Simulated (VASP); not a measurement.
Wanted: the native input for a VASP 6.6.1 run.

- Task: single point
- Functional: PBE
- Potentials or basis: VASP PAW PBE potentials, release 64 (Ge_d, Sn_d)
- Cutoff: 520 eV
- k mesh: 10 × 10 × 10
- Occupations: fermi-dirac, width 0.1 eV
- Spin: no spin polarisation
- Dipole correction: no
- Further INCAR settings: ALGO = Normal; EDIFF = 1e-07; NBANDS = 21

The structure of SnGe lies in POSCAR:

```
SnGe
1.0
    0.0000000000      2.8575390000      2.8575390000
    2.8575390000      0.0000000000      2.8575390000
    2.8575390000      2.8575390000      0.0000000000
Ge Sn
1 1
Direct
    0.0000000000      0.0000000000      0.0000000000
    0.5000000000      0.5000000000      0.5000000000
```

The cell was built by a generator and needn't be a form met in nature.

These files were run (other wordings do the same):

INCAR

```
SYSTEM = SnGe
PREC = Accurate ; ENCUT = 520
EDIFF = 1E-7 ; ISMEAR = -1
SIGMA = 0.1 ; LREAL = .False.
LASPH = .True. ; NELM = 100
ALGO = Normal ; ISIF = 2
LWAVE = .False. ; LCHARG = .False.
GGA = PE ; NBANDS = 21
```

KPOINTS

```
regular mesh
0
Gamma
  10 10 10
  0 0 0
```

Potentials or basis: VASP PAW PBE potentials, release 64 (Ge_d, Sn_d).

Run with:

```bash
$ cat potpaw_PBE.64/Ge_d/POTCAR potpaw_PBE.64/Sn_d/POTCAR > POTCAR
$ mpirun -np 1 vasp_std > vasp.out
```

It gave:

- Pressure: 3.0 GPa
- Band gap on the k mesh: none (metal or under the smearing width)

Wall time 22 s on 1 thread of Intel(R) Xeon(R) 6975P-C (Granite Rapids), with other jobs on the host, peak memory 0.19 GiB.
